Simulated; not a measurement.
All numbers below come from DFT PBE, scalar-relativistic, plane waves, PAW. Settings: cutoff 420 eV, Γ-centred meshes spaced at most about 0.3 Å⁻¹, and about 0.25 Å⁻¹ or finer for metals (2π included), Gaussian smearing. Spin is collinear in cells that carry moments; the others ran without spin or lost their moments.

These are static total energies at zero pressure.

Compare these two cells of Ge₃PdRu, each relaxed at this level.

A. (parallel moments up to 2.0 μB)

```
CELL_PARAMETERS angstrom
4.77264 0.00000 0.00000
0.00000 4.77264 0.00000
0.00000 0.00000 4.77264
ATOMIC_POSITIONS crystal
Ge 0.00000 0.00000 0.50000
Ge 0.00000 0.50000 0.00000
Ge 0.50000 0.00000 0.00000
Pd 0.00000 0.00000 0.00000
Ru 0.50000 0.50000 0.50000
```

B. (no moments)

```
CELL_PARAMETERS angstrom
4.73127 0.00000 0.00000
0.00000 4.73127 0.00000
0.00000 0.00000 4.73127
ATOMIC_POSITIONS crystal
Ge 0.50000 0.50000 0.00000
Ge 0.50000 0.00000 0.50000
Ge 0.00000 0.50000 0.50000
Ru 0.50000 0.50000 0.50000
Pd 0.00000 0.00000 0.00000
```

Question: Which arrangement of the elements on these sites is preferred, and by what margin?

Answer: B is lower, by 0.62 eV/atom. The two share one framework of sites and differ in which element sits where. A has the antiperovskite type, space group Pm-3m (No. 221), 21.7 Å³/atom and no gap on its mesh; B has the antiperovskite type, space group Pm-3m (No. 221), 21.2 Å³/atom and no gap. Counting Ge atoms around Pd and Ru (those within 1.25 times the shortest such distance or 1.15 times the sum of covalent radii; the shortest distance is added where it is long for a bond), A has Pd 6, Ru 12 from 3.4 Å and B has Ru 6, Pd 12 from 3.3 Å. Their magnetic states differ too. Even the lower one lies +0.34 eV/atom against the reference forms of the elements (uncorrected), so neither is stable at this level. Both come from invented guesses. The lowest form computed isn't among them: it has space group P4/mmm (No. 123), 23.5 Å³/atom and lies 91 meV/atom below the best shown.

The magnetic state reached may not be the lowest.
